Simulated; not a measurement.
# ZnCdSe2 (ordered alloy on wurtzite lattice): optical response by level

How does ZnCdSe2 (ordered alloy on wurtzite lattice) absorb light if electrons and holes don't interact? Plan: HSE06 for the gap; optics with PBE on 6×6×4; optics with PBE and scissors to the HSE06 gap on 6×6×4; optics with PBE with spin-orbit coupling on 6×6×2.

Computed with the unnamed code (plane waves, PAW; no local fields, no excitons, unless a step's input says otherwise).

3 further runs of the same task are left out: 3 that didn't finish. Runs told in other sessions of the task aren't counted.

## Step 1: Starting point

Symmetry: P3m1, No. 156, trigonal system. Conventional cell: a = 4.154 Å, b = 4.154 Å, c = 6.882 Å, α = 90.00°, β = 90.00°, γ = 120.00°. Zn (site symmetry 3m) is surrounded by 4 Se at 2.45 to 2.51 Å. Cd (site symmetry 3m) has 4 Se at 2.61 to 2.65 Å in its first shell of neighbours. Se (site symmetry 3m) is surrounded by 1 Zn at 2.45 Å and 3 Cd at 2.61 Å. Se (site symmetry 3m) is surrounded by 3 Zn at 2.51 Å and 1 Cd at 2.65 Å.

Structure file:

```
Zn Cd Se
1.0
     4.15434    0.00000    0.00000
    -2.07717    3.59777    0.00000
     0.00000    0.00000    6.88218
Zn Cd Se
1 1 2
Direct
  0.33333 0.66667 0.99887
  0.66667 0.33333 0.50586
  0.33333 0.66667 0.35492
  0.66667 0.33333 0.89034
```

The cell was relaxed beforehand with r2SCAN; those runs aren't shown.

## Step 2: The gap to aim at

The input, input.yaml:

```yaml
crystal:
  lattice:
    - [4.1543431655, 0.0, 0.0]
    - [-2.0771715827, 3.5977667174, 0.0]
    - [0.0, 0.0, 6.8821838233]
  atoms:
    - { symbol: Zn, position: [0.3333333333, 0.6666666667, -0.0011288003] }
    - { symbol: Cd, position: [0.6666666667, 0.3333333333, 0.5058625943] }
    - { symbol: Se, position: [0.3333333333, 0.6666666667, 0.3549225757] }
    - { symbol: Se, position: [0.6666666667, 0.3333333333, 0.8903436303] }
kpoints:
  mp_grid: { grid: [6, 6, 2] }
  band_path:
    path:
      - [0.0, 0.0, 0.0]
      - [0.5, 0.0, 0.0]
      - [0.3333333333, 0.3333333333, 0.0]
      - [0.0, 0.0, 0.5]
      - [0.5, 0.0, 0.5]
      - [0.3333333333, 0.3333333333, 0.5]
    npoints: 1
hamiltonian:
  xc: hse06
scf:
  occupations: { method: fixed }
  n_extra_bands: 5
output:
  forces: true
  stress: true
  eigenvalues: true
```

Command:

```console
$ dft run input.yaml --threads 4 --pin off --max-ram 3686MiB --backend cpu --events-out ev --progress --plain --runs-dir out
```

Standard output:

```text
Warning: output.stress: scf.convergence.dr2_threshold = 1e-7 eV (the SCF's general default) is looser than the 4e-10 eV advised for a printed stress (1e-10 eV for each atom of the cell: 4). What an SCF threshold leaves in a stress goes as its square root, and in the free energy as the threshold itself, and one threshold admits the most on a small cell: of the crystals measured, under no hybrid functional and no lock of the moments, on runs that ended without the residual-converged pass, on stresses that held no estimate of that error, the worst erred by over 100 MPa in a component at 1e-7 eV an atom and by under 5 at 1e-10. Set scf.convergence.dr2_threshold to 4e-10 eV or tighter. The threshold is an SCF's pass mark: one that does not reach it within its budget of iterations ends unconverged, or closes short of it on a stop that the run arms, and scf.convergence.dr2_threshold's page says what that costs each kind of run
Warning: output.stress: scf.exx.energy_threshold = 1e-6 eV is looser than the 4e-8 eV advised for a stress under a hybrid functional (1e-8 eV for each atom of the cell: 4). Every SCF of the exchange loop can meet its threshold on dr2 while the loop round them stops early: no threshold on dr2 bounds what that leaves in the stress. Set scf.exx.energy_threshold to 4e-8 eV or tighter. The threshold is the loop's pass mark: a loop that does not reach it within its budget of cycles ends unconverged, and scf.exx.energy_threshold's page has the law
Warning: RAYON_NUM_THREADS=4 ignored (pool sized by the plan → 4); use --threads N
scf.n_extra_bands = 5 over 32 filled bands (N_el = 64.0): the run solves 37 bands
Engine: dft, aarch64-unknown-linux-gnu
Pseudopotentials: kind: paw
Pseudopotential: Zn, paw, valence charge 12, recommended cutoff 420 eV (normal), Zn.paw
Pseudopotential: Cd, paw, valence charge 20, recommended cutoff 420 eV (normal), Cd.paw
Pseudopotential: Se, paw, valence charge 16, recommended cutoff 420 eV (normal), Se.paw
Functional definition: HSE06
  parameter a = 0.25
  parameter omega = 0.11/bohr
  exchange = pbe_x - a*pbe_x_sr(omega) + a*exact_x_sr(omega)
  correlation = pbe_c
davidson cushion auto → on  (no smearing: the cushion is to keep the highest requested band from converging to the state above it; pin scf.eigensolver.cushion to override)
Crystal: 4 atoms, lattice volume = 102.864 Å³
Basis set: ecut = 420 eV, 1985 PW (Γ), exchange–correlation on 60×60×96 points (8 copies of the dense FFT grid, shifted against one another)
Bands: 37, of which v1, the nominal top of the filled ones, is band 32 counted from 1 (31 counted from 0)
Symmetry: 6 space group operations
Space group: P3m1 (ITA 156), of the structure as read, at distance tolerance 4.7e-5 Å
k-points: 14 of 72 (time reversal used)
Non-local potential: Zn, projectors of the file, l = 0: 2, l = 1: 2, l = 2: 3, l = 3: 1
Non-local potential: Cd, projectors of the file, l = 0: 3, l = 1: 2, l = 2: 2, l = 3: 1
Non-local potential: Se, projectors of the file, l = 0: 2, l = 1: 2, l = 2: 3, l = 3: 1
PAW form: soft (Blöchl's): semilocal exchange-correlation on the pseudo side does not see the compensation charge
PAW frozen core: Zn, regenerated for the run's functional, and the local potential with it (the file was generated under x = pbe(κ = 0.804, μ = 0.2195149727645171), c = pbe(β = 0.06672455060314922))
PAW frozen core: Cd, regenerated for the run's functional, and the local potential with it (the file was generated under x = pbe(κ = 0.804, μ = 0.2195149727645171), c = pbe(β = 0.06672455060314922))
PAW frozen core: Se, regenerated for the run's functional, and the local potential with it (the file was generated under x = pbe(κ = 0.804, μ = 0.2195149727645171), c = pbe(β = 0.06672455060314922))
PAW one-centre angular grid: Zn, 590 points (default); XC on 64 Gauss nodes
PAW one-centre angular grid: Cd, 590 points (default); XC on 64 Gauss nodes
PAW one-centre angular grid: Se, 590 points (default); XC on 64 Gauss nodes
Initial density: superposition of atomic densities (neutral atoms: chi_scale 0, normalization atom), corrected by the library's trained network
Initial wavefunctions: pseudopotential atomic-orbital guess
Functional: x = pbe(κ = 0.804, μ = 0.2195149727645171), c = pbe(β = 0.06672455060314922), warm-up for x = pbe(κ = 0.804, μ = 0.2195149727645171) + 0.25 (exact − pbe) at short range (hse, ω = 0.20786987370883472 Å⁻¹), c = pbe(β = 0.06672455060314922); HSE06 as pw.x's `hse` composes it (authors' and Libxc's form: `xc: wpbeh`)
SCF iter   1: F=—  HF=-22514.201306 eV  |F-HF|=—  |Δ(HF+E_count)|=         —  Δρ=1.57e-3  dr2=3.29e-3  ethr=1.77e-3  ⟨swp⟩=9.1  Hψ=2279  notcnv=0
preconditioner: auto → none  [insulator: Δε(μ)=0.692 eV  Ē_g=10.843 eV  n_scr=22 (ndim 8)  ℏωp=22.0 eV  f_vac=0.163]
SCF iter   2: F=—  HF=-22514.200671 eV  |F-HF|=—  |Δ(HF+E_count)|=   6.35e-4  Δρ=1.01e-3  dr2=8.35e-4  ethr=5.14e-6  ⟨swp⟩=4.7  Hψ=1797  notcnv=0
iter 3 solved again at ethr=5.87e-8 eV; its pass at ethr=1.30e-6 eV (dr2=3.76e-5 eV) is discarded
SCF iter   3: F=-22514.200399 eV  HF=-22514.200365 eV  |F-HF|=3.45e-5  |Δ(HF+E_count)|=   3.06e-4  Δρ=2.07e-4  dr2=3.72e-5  ethr=5.87e-8  ⟨swp⟩=2.8  Hψ=2600  notcnv=0
SCF 1 stopped early in 3 iterations: F = -22514.200399 eV  dr2 = 3.72e-5
Initial density: handed on by an earlier stage of this run
Initial wavefunctions: those handed on with the density
Functional: x = pbe(κ = 0.804, μ = 0.2195149727645171) + 0.25 (exact − pbe) at short range (hse, ω = 0.20786987370883472 Å⁻¹), c = pbe(β = 0.06672455060314922); HSE06 as pw.x's `hse` composes it (authors' and Libxc's form: `xc: wpbeh`)
Exchange kernel: α = 0.2500, screened, ω = 0.2079 Å⁻¹, Wigner–Seitz truncation, v(0) = 1035.5693 eV·Å³, q-mesh 6×6×2, nearest image of the exchange supercell L = 13.76 Å, pair-density grid 18×18×30, without the augmentation charges, whose exchange is taken in its separable form by FFT convolution over the k-point mesh (sized by the pseudopotential files, 25×25×48 at the most), smooth part of the exact exchange by density-matrix convolution
Frozen-core exchange: fock
SCF iter   1: F=—  HF=-22521.233231 eV  |F-HF|=—  |Δ(HF+E_count)|=         —  Δρ=1.42e-2  dr2=1.12e-1  ethr=5.81e-7  ⟨swp⟩=7.6  Hψ=2679  notcnv=0
preconditioner: auto → none  [insulator: Δε(μ)=1.665 eV  Ē_g=13.023 eV  n_scr=22 (ndim 8)  ℏωp=22.0 eV  f_vac=0.162]
SCF iter   2: F=—  HF=-22521.193893 eV  |F-HF|=—  |Δ(HF+E_count)|=   3.93e-2  Δρ=2.52e-3  dr2=8.74e-3  ethr=5.81e-7  ⟨swp⟩=5.0  Hψ=2223  notcnv=0
SCF iter   3: F=—  HF=-22521.208324 eV  |F-HF|=—  |Δ(HF+E_count)|=   1.44e-2  Δρ=3.35e-3  dr2=5.57e-3  ethr=5.81e-7  ⟨swp⟩=4.9  Hψ=2107  notcnv=0
SCF iter   4: F=—  HF=-22521.207632 eV  |F-HF|=—  |Δ(HF+E_count)|=   6.92e-4  Δρ=1.29e-3  dr2=1.11e-3  ethr=5.81e-7  ⟨swp⟩=4.0  Hψ=1685  notcnv=0
SCF iter   5: F=—  HF=-22521.207636 eV  |F-HF|=—  |Δ(HF+E_count)|=   3.71e-6  Δρ=1.72e-4  dr2=2.24e-4  ethr=5.81e-7  ⟨swp⟩=3.6  Hψ=1345  notcnv=0
SCF iter   6: F=—  HF=-22521.208807 eV  |F-HF|=—  |Δ(HF+E_count)|=   1.17e-3  Δρ=5.11e-4  dr2=1.64e-4  ethr=2.15e-7  ⟨swp⟩=4.0  Hψ=1587  notcnv=0
SCF iter   7: F=-22521.208720 eV  HF=-22521.208723 eV  |F-HF|=2.79e-6  |Δ(HF+E_count)|=   8.39e-5  Δρ=3.92e-5  dr2=4.37e-6  ethr=2.15e-7  ⟨swp⟩=4.0  Hψ=1416  notcnv=0
SCF 2 stopped early in 7 iterations: F = -22521.208720 eV  dr2 = 4.37e-6
  Residual-converged pass: ⟨swp⟩=3.7  Hψ=1850  notcnv=0  max |occ|·‖R‖ = 5.6e-6 eV (tolerance 6.7e-6 eV)  dr2=4.61e-6  dr2_onsite=4.57e-7  max |Δocc| = 0.0e0
hybrid outer 1: dexx = +2.359e-2 eV, tail = 1.53e-4 eV
Exchange kernel: α = 0.2500, screened, ω = 0.2079 Å⁻¹, Wigner–Seitz truncation, v(0) = 1035.5693 eV·Å³, q-mesh 6×6×2, nearest image of the exchange supercell L = 13.76 Å, pair-density grid 18×18×30, without the augmentation charges, whose exchange is taken in its separable form by FFT convolution over the k-point mesh (sized by the pseudopotential files, 25×25×48 at the most), smooth part of the exact exchange by density-matrix convolution
Frozen-core exchange: fock
SCF iter   1: F=—  HF=-22521.208610 eV  |F-HF|=—  |Δ(HF+E_count)|=         —  Δρ=5.60e-5  dr2=2.36e-6  ethr=1.19e-6  ⟨swp⟩=3.1  Hψ=1178  notcnv=0
preconditioner: auto → none  [insulator: Δε(μ)=1.726 eV  Ē_g=12.864 eV  n_scr=22 (ndim 8)  ℏωp=22.0 eV  f_vac=0.164]
SCF iter   2: F=—  HF=-22521.208613 eV  |F-HF|=—  |Δ(HF+E_count)|=   3.08e-6  Δρ=3.52e-5  dr2=7.72e-7  ethr=3.32e-9  ⟨swp⟩=4.0  Hψ=2001  notcnv=0
SCF iter   3: F=—  HF=-22521.208613 eV  |F-HF|=—  |Δ(HF+E_count)|=   1.78e-7  Δρ=1.01e-5  dr2=2.31e-7  ethr=8.39e-10  ⟨swp⟩=4.0  Hψ=1455  notcnv=0
SCF iter   4: F=—  HF=-22521.208614 eV  |F-HF|=—  |Δ(HF+E_count)|=   1.46e-6  Δρ=1.08e-5  dr2=1.59e-7  ethr=6.38e-11  ⟨swp⟩=4.9  Hψ=2037  notcnv=0  defer=2
SCF iter   5: F=—  HF=-22521.208614 eV  |F-HF|=—  |Δ(HF+E_count)|=   4.48e-8  Δρ=2.13e-6  dr2=1.03e-8  ethr=6.38e-11  ⟨swp⟩=4.1  Hψ=1522  notcnv=0
SCF iter   6: F=—  HF=-22521.208614 eV  |F-HF|=—  |Δ(HF+E_count)|=   2.10e-8  Δρ=1.55e-6  dr2=3.48e-9  ethr=9.88e-12  ⟨swp⟩=4.9  Hψ=1670  notcnv=0  defer=2
SCF iter   7: F=-22521.208614 eV  HF=-22521.208614 eV  |F-HF|=2.11e-10  |Δ(HF+E_count)|=   1.05e-9  Δρ=5.10e-7  dr2=3.80e-10  ethr=3.75e-12  ⟨swp⟩=3.0  Hψ=1264  notcnv=0
SCF 3 converged in 7 iterations: F = -22521.208614 eV  dr2 = 3.80e-10
  Residual-converged pass: ⟨swp⟩=3.0  Hψ=1319  notcnv=0  max |occ|·‖R‖ = 6.2e-7 eV (tolerance 6.3e-7 eV)  dr2=3.84e-10  dr2_onsite=5.82e-10  max |Δocc| = 0.0e0
hybrid outer 2: dexx = +1.799e-6 eV, tail = 7.19e-8 eV, Δε = 3.97e-3 eV (about 1.34e-4 eV left of the loop's levels), ΔF = 5.07e-3 eV/Å (tail 1.09e-3)
Exchange kernel: α = 0.2500, screened, ω = 0.2079 Å⁻¹, Wigner–Seitz truncation, v(0) = 1035.5693 eV·Å³, q-mesh 6×6×2, nearest image of the exchange supercell L = 13.76 Å, pair-density grid 18×18×30, without the augmentation charges, whose exchange is taken in its separable form by FFT convolution over the k-point mesh (sized by the pseudopotential files, 25×25×48 at the most), smooth part of the exact exchange by density-matrix convolution
Frozen-core exchange: fock
SCF iter   1: F=—  HF=-22521.208615 eV  |F-HF|=—  |Δ(HF+E_count)|=         —  Δρ=2.15e-6  dr2=2.59e-9  ethr=5.62e-10  ⟨swp⟩=4.5  Hψ=1208  notcnv=0
preconditioner: auto → none  [insulator: Δε(μ)=1.727 eV  Ē_g=12.864 eV  n_scr=22 (ndim 8)  ℏωp=22.0 eV  f_vac=0.164]
SCF iter   2: F=-22521.208615 eV  HF=-22521.208615 eV  |F-HF|=2.87e-10  |Δ(HF+E_count)|=  6.04e-10  Δρ=6.52e-7  dr2=3.26e-10  ethr=3.75e-12  ⟨swp⟩=4.0  Hψ=1835  notcnv=0
SCF 4 converged in 2 iterations: F = -22521.208615 eV  dr2 = 3.26e-10
  Residual-converged pass: ⟨swp⟩=2.0  Hψ=841  notcnv=0  max |occ|·‖R‖ = 7.2e-7 eV (tolerance 8.7e-7 eV)  dr2=3.25e-10  dr2_onsite=1.86e-10  max |Δocc| = 0.0e0
hybrid outer 3: dexx = +7.728e-10 eV, tail = 1.04e-9 eV, Δε = 1.68e-4 eV (about 3.84e-5 eV left of the loop's levels), ΔF = 1.45e-4 eV/Å (tail 3.10e-4)
NSCF: frozen V_eff on 6 k-points
hybrid SCF converged: 3 outer / 16 inner (+3 warm-up), last move |dexx| = 7.73e-10 eV, tail = 1.04e-9 eV
Stability not checked: this state was not tested for a lower state beside it, because the functional holds exact exchange (a hybrid, or Hartree-Fock), whose exchange loop this test does not read (fock_operator; see scf.lower_state_search)
Free energy (F): -22521.208615 eV
Frozen-core exchange: fock
Harris-Foulkes:  -22521.208615 eV  (|F-HF|=2.87e-10)
Internal energy: -22521.208615 eV  (E = F + TS)
E sigma→0 (E₀):  -22521.208615 eV
Fermi energy:    6.527989 eV
--- Per-component energies (eV) ---
  E_band       = -1457.391860
  E_kinetic    = 872.500667
  E_local      = -10876.653158  (includes V_loc(G=0)·N_el)
  E_nonlocal   = -539.239911
  E_hartree    = 5125.954280
  E_xc         = -416.718069
  E_vxc        = -373.698612  (∫ρ·V_xc dr)
  E_exx        = -266.735829  (= α·E_x^exact, valence–valence)
  E_paw        = -9581.124825  (= ΣΔE_a)
  E_vpaw       = -258.736181  (= ΣTr[D̂ρ^β])
  E_aug_tail   = -0.001531  (compensation charges beyond the density's cutoff)
  E_ewald      = -6837.086940
  E_core_change = -2.103298  (= ΣΔE_core)
  E_smearing   = -0.000000  (= −TS)
  E_closure    = 0.000000  (closes the sum)
  Σ components = -22521.208615   (vs F -22521.208615, Δ=-3.64e-12)
--- Forces (eV/Å), atoms counted from 1 ---
  atom   1  Zn     0.00000000     0.00000000    -0.02032547
  atom   2  Cd    -0.00000000    -0.00000000    -0.00667357
  atom   3  Se     0.00000000     0.00000000     0.09753871
  atom   4  Se    -0.00000000    -0.00000000    -0.07057320
  max |Σ_I F_I| component: 3.35e-5 eV/Å
--- Stress (GPa, compression-positive) ---
        0.632465       0.000000       0.000000
        0.000000       0.632465      -0.000000
        0.000000      -0.000000       0.499916
  P = ⅓ Tr σ = 0.5883 GPa (5.883 kbar)
--- Band table (eV; the first three rows and the last of 14) ---
  k-point 0: bands = ["-100.2728", "-60.0037", "-60.0037", "-59.9951", "-44.0177", "-44.0177", "-44.0136", "-44.0113", "-44.0113", "-43.7427", "-43.7347", "-43.7347", "-43.7179", "-43.7179", "-7.5301", "-6.8715", "-2.6652", "-2.6652", "-2.4783", "-2.3399", "-2.3399", "-1.7712", "-1.7712", "-1.5479", "-1.5479", "-1.5064", "1.3465", "5.4881", "5.4881", "6.2598", "6.5280", "6.5280", "8.2548", "9.8409", "13.2499", "13.2499", "13.4258"]
  k-point 1: bands = ["-100.2727", "-60.0037", "-60.0037", "-59.9950", "-44.0177", "-44.0177", "-44.0136", "-44.0113", "-44.0113", "-43.7427", "-43.7347", "-43.7347", "-43.7179", "-43.7179", "-7.3543", "-7.0633", "-2.6653", "-2.6653", "-2.5538", "-2.3418", "-2.3418", "-1.7706", "-1.7706", "-1.6996", "-1.5480", "-1.5480", "3.2767", "3.4666", "5.7056", "5.7056", "6.2650", "6.2650", "9.6530", "10.4306", "12.7341", "13.4696", "13.4696"]
  k-point 2: bands = ["-100.2728", "-60.0037", "-60.0037", "-59.9951", "-44.0177", "-44.0176", "-44.0136", "-44.0113", "-44.0112", "-43.7427", "-43.7347", "-43.7347", "-43.7179", "-43.7179", "-7.4006", "-6.8170", "-2.6302", "-2.6070", "-2.4500", "-2.3449", "-2.3363", "-1.7493", "-1.7459", "-1.5689", "-1.5466", "-1.4662", "1.5492", "4.2641", "5.1046", "5.1375", "6.1026", "6.3143", "9.5373", "10.7934", "12.6787", "13.7088", "13.7131"]
  k-point 13: bands = ["-100.2728", "-60.0039", "-60.0036", "-59.9950", "-44.0176", "-44.0176", "-44.0136", "-44.0112", "-44.0112", "-43.7428", "-43.7347", "-43.7347", "-43.7179", "-43.7178", "-6.7592", "-6.7581", "-2.5754", "-2.4196", "-2.3918", "-2.3524", "-2.0697", "-1.6867", "-1.5882", "-1.5598", "-1.5020", "-1.3305", "1.5285", "2.0486", "3.3609", "3.8793", "5.0357", "5.2110", "11.0729", "11.2519", "12.8770", "13.5083", "13.8025"]
```

Wall time 82 s (4 threads of Arm Neoverse V1, shared host); peak memory 2.1 GiB.

HSE06 puts the least direct gap over the mesh and the named points at 1.727 eV, and the least gap at 1.727 eV.

[end of part 1 of 3]
